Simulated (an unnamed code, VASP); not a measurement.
# Two plane-wave programs on ZnS

```
Zn S
1.0
     3.79248    0.00000    0.00000
    -1.89624    3.35142    0.00000
     0.00000    0.00000   28.00000
Zn S
1 1
Direct
  0.33333 0.66667 0.50003
  0.66667 0.33333 0.49997
```

Change from the starting cell: strain along x -0.020, atoms relaxed.

Alike in both runs: task relaxation of the atoms; functional PBE; dispersion D3(BJ); k mesh 9 × 9 × 1; occupations gaussian, width 0.02 eV; no spin polarisation.

|  | VASP | unnamed code |
| --- | --- | --- |
| version | VASP 6.6.1 | unnamed code |
| potentials or method | VASP PAW PBE potentials, release 64 (Zn, S) | scalar-relativistic, plane waves, PAW |
| plane-wave cutoff (eV) | 520 | 420 |
| valence electrons in the cell | 18 | 18 |

The unnamed code gave:

| Item | Value |
| --- | --- |
| gap on the k mesh at the Fermi level, each at its own relaxed structure (eV) | 2.62 |
| energy change over the relaxation (meV/atom) | -1 |

Q: Which values does VASP return?

A: gap on the k mesh at the Fermi level, each at its own relaxed structure (eV): 2.63; energy change over the relaxation (meV/atom): -1.

The unnamed code warned: «stress_scf_threshold_loose».
